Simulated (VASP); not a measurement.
# C: convergence, surface energy

C, slab, 16 atoms in the cell. PBEsol; PAW potentials C (PBE set). VASP 6.6.1.

Wanted: surface energy within 0.02 J/m²; top spacing change within 0.8 % of the bulk spacing; face levels within 0.05 eV.

Crystal: C, Fd-3m; Vacuum (Å): 12; k-point spacing in the plane (1/Å): 0.35; Face: (1 1 0).

Face levels: vacuum level at each face, counted from the Fermi level.

The series start from free planes on each face: 2; EDIFFG: -0.02; SCF threshold EDIFF (eV): 1e-6; ionic algorithm: IBRION 2; LREAL: .FALSE.; Cutoff ENCUT (eV): 525; atomic planes: 8. Each series keeps the choices made before it, and each single choice may use up half of a tolerance. Times cover all steps of a run.

## Free planes on each face

| Free planes on each face | Surface energy (J/m²) | Top spacing change (% of the bulk spacing) | Face levels, largest deviation (eV) | Time (s) |
|---|---|---|---|---|
| 1 | 5.770 | -13.72 | 0.060 | 684 |
| 2 | 5.599 | -15.93 | 0.001 | 945 |
| 3 | 5.599 | -15.89 | 0.002 | 752 |
| all (reference) | 5.598 | -15.91 | 0.000 | 854 |

## EDIFFG

| EDIFFG | Surface energy (J/m²) | Top spacing change (% of the bulk spacing) | Face levels, largest deviation (eV) |
|---|---|---|---|
| -0.1 | 5.600 | -15.74 | 0.008 |
| -0.05 | 5.600 | -15.90 | 0.001 |
| -0.02 | 5.599 | -15.93 | 0.000 |
| -0.01 | 5.599 | -15.92 | 0.000 |
| -0.005 (reference) | 5.599 | -15.92 | 0.000 |

## Question

The rows run from the loosest to the tightest. For each series: choose the loosest value from which every tighter one stays within half of the tolerance.

## Answer

- free planes on each face: 2
- EDIFFG: -0.1

- free planes on each face: the chosen value ran slower here than the next tighter one.

## All choices together

| Input | Surface energy (J/m²) | Top spacing change (% of the bulk spacing) | Face levels, largest deviation (eV) |
|---|---|---|---|
| chosen settings | 5.600 | -15.74 | 0.007 |
| reference settings throughout | 5.598 | -15.90 | 0.000 |

The chosen settings stay within the tolerance of the reference run, but the reference itself isn't shown to be converged in: SCF threshold EDIFF (eV), Cutoff ENCUT (eV), atomic planes.

Values of the reference run: Face levels: 5.415, 5.415 eV.

## The input

INCAR.step1:
```
ALGO = Normal
EDIFF = 1E-6
ENCUT = 525
GGA = PS
ISMEAR = 0
KPAR = 4
LASPH = True
LCHARG = False
LREAL = False
LWAVE = False
NELM = 120
PREC = Accurate
SIGMA = 0.05
```

INCAR.step3, as INCAR.step1 but for:
```
+ AMIN = 0.01
+ DIPOL = 0.5 0.5 0.5
+ EDIFFG = -0.1
+ IBRION = 2
+ IDIPOL = 3
+ ISIF = 2
+ LDIPOL = True
+ LVACPOTAV = True
+ LVHAR = True
+ NSW = 80
```

KPOINTS.step1:
```
Automatic mesh
0
Gamma
  8 6 42
  0 0 0
```

KPOINTS.step2:
```
Automatic mesh
0
Gamma
  8 6 1
  0 0 0
```

POSCAR.step1:
```
C
1.0
    2.5136992969      0.0000000000      0.0000000000
    0.0000000000      3.5549076374      0.0000000000
    1.2568496485      1.7774538187      1.2568496485
C
2
Direct
    0.5000000000      0.7500000000      0.0000000000
    0.0000000000      0.0000000000      0.0000000000
```

POSCAR.step2:
```
C
1.0
    2.5136992969      0.0000000000      0.0000000000
    0.0000000000      3.5549076374      0.0000000000
    0.0000000000      0.0000000000     20.7979475392
C
16
Direct
    0.7500000000      0.0000000000      0.2884900055
    0.2500000000      0.2500000000      0.2884900055
    0.2500000000      0.5000000000      0.3489214325
    0.7500000000      0.7500000000      0.3489214325
    0.7500000000      0.0000000000      0.4093528595
    0.2500000000      0.2500000000      0.4093528595
    0.2500000001      0.5000000000      0.4697842865
    0.7500000001      0.7500000000      0.4697842865
    0.7500000001      0.0000000000      0.5302157135
    0.2500000001      0.2500000000      0.5302157135
    0.2500000001      0.5000000000      0.5906471405
    0.7500000001      0.7500000000      0.5906471405
    0.7500000001      0.0000000000      0.6510785675
    0.2500000001      0.2500000000      0.6510785675
    0.2500000001      0.5000000000      0.7115099945
    0.7500000001      0.7500000000      0.7115099945
```

POSCAR.step3:
```
C
1.0
    2.5136992969      0.0000000000      0.0000000000
    0.0000000000      3.5549076374      0.0000000000
    0.0000000000      0.0000000000     20.7979475392
C
16
Selective dynamics
Direct
    0.7500000000      0.0000000000      0.2884900055  T T T
    0.2500000000      0.2500000000      0.2884900055  T T T
    0.2500000000      0.5000000000      0.3489214325  T T T
    0.7500000000      0.7500000000      0.3489214325  T T T
    0.7500000000      0.0000000000      0.4093528595  F F F
    0.2500000000      0.2500000000      0.4093528595  F F F
    0.2500000001      0.5000000000      0.4697842865  F F F
    0.7500000001      0.7500000000      0.4697842865  F F F
    0.7500000001      0.0000000000      0.5302157135  F F F
    0.2500000001      0.2500000000      0.5302157135  F F F
    0.2500000001      0.5000000000      0.5906471405  F F F
    0.7500000001      0.7500000000      0.5906471405  F F F
    0.7500000001      0.0000000000      0.6510785675  T T T
    0.2500000001      0.2500000000      0.6510785675  T T T
    0.2500000001      0.5000000000      0.7115099945  T T T
    0.7500000001      0.7500000000      0.7115099945  T T T
```

Commands (each step's output is kept before the next begins):
```
cat potpaw_PBE.64/C/POTCAR > POTCAR
cp INCAR.step1 INCAR
cp KPOINTS.step1 KPOINTS
cp POSCAR.step1 POSCAR
mpirun -np 4 vasp_std > vasp.out
rm WAVECAR CHG
cp KPOINTS.step2 KPOINTS
cp POSCAR.step2 POSCAR
mpirun -np 4 vasp_std > vasp.out
rm WAVECAR CHG
cp INCAR.step3 INCAR
cp POSCAR.step3 POSCAR
mpirun -np 4 vasp_std > vasp.out
```

The chosen input took VASP 6.6.1 721 s on 4 cores (Intel Xeon Platinum 8488C (Sapphire Rapids)), a shared host.
